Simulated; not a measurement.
**Phonon spectrum of MgI$_{2}$**

The calculation used DFT PBE, scalar-relativistic, plane waves, PAW. Plane waves to 420 eV; Γ-centred k mesh 6×6×4; fixed occupations. No spin polarisation. Phonons by linear response, acoustic sum rule imposed.

The cell, relaxed at this level:
```xyz
3
Lattice="4.3991 0.0000 0.0000 0.0000 4.3991 0.0000 0.0000 0.0000 7.4490" Properties=species:S:1:pos:R:3 pbc="T T T"
Mg    0.0000    0.0000    3.7245
I     0.0000    2.1996    2.0411
I     2.1996    0.0000    5.4079
```

It was reached by relaxing an invented guess, and it needn't be the stable form of this composition. Spin–orbit coupling is left out, which matters for heavy elements. The q mesh is coarse, so values between its points are rough. Modes under 40 cm⁻¹ are poorly fixed. No dispersion correction is applied, so modes and constants that involve weak contacts between layers, chains or molecules come out too soft.

Force constants from linear response on a 2×2×1 q mesh.

Question: Is the structure dynamically stable on this mesh?

Answer: Yes, on this mesh: no mode is imaginary. Between the mesh points the interpolation dips to 15i cm⁻¹.

Question: Give the frequencies (cm⁻¹; i marks imaginary ones) at the irreducible q points, in fractions of the reciprocal vectors, the Γ row without the LO field.

Answer:
| q | star | frequencies |
| --- | --- | --- |
| 0.000 0.000 0.000 | 1 | 0 0 0 38 38 94 207 207 290 |
| 0.000 -0.500 0.000 | 2 | 24 25 33 40 67 106 208 257 258 |
| -0.500 -0.500 0.000 | 1 | 41 50 55 58 58 111 225 250 250 |

Cost: the PBE phonon run behind this took 8.2 min of wall time on one thread of Arm Neoverse V1, with a peak memory of 1.3 GiB. Launch command: `dft run input.yaml --threads 1 --pin off --max-ram 2048MiB --backend cpu --events-out ev --progress --plain --runs-dir out`. The host was shared, so the time is rough. The program was a development build.
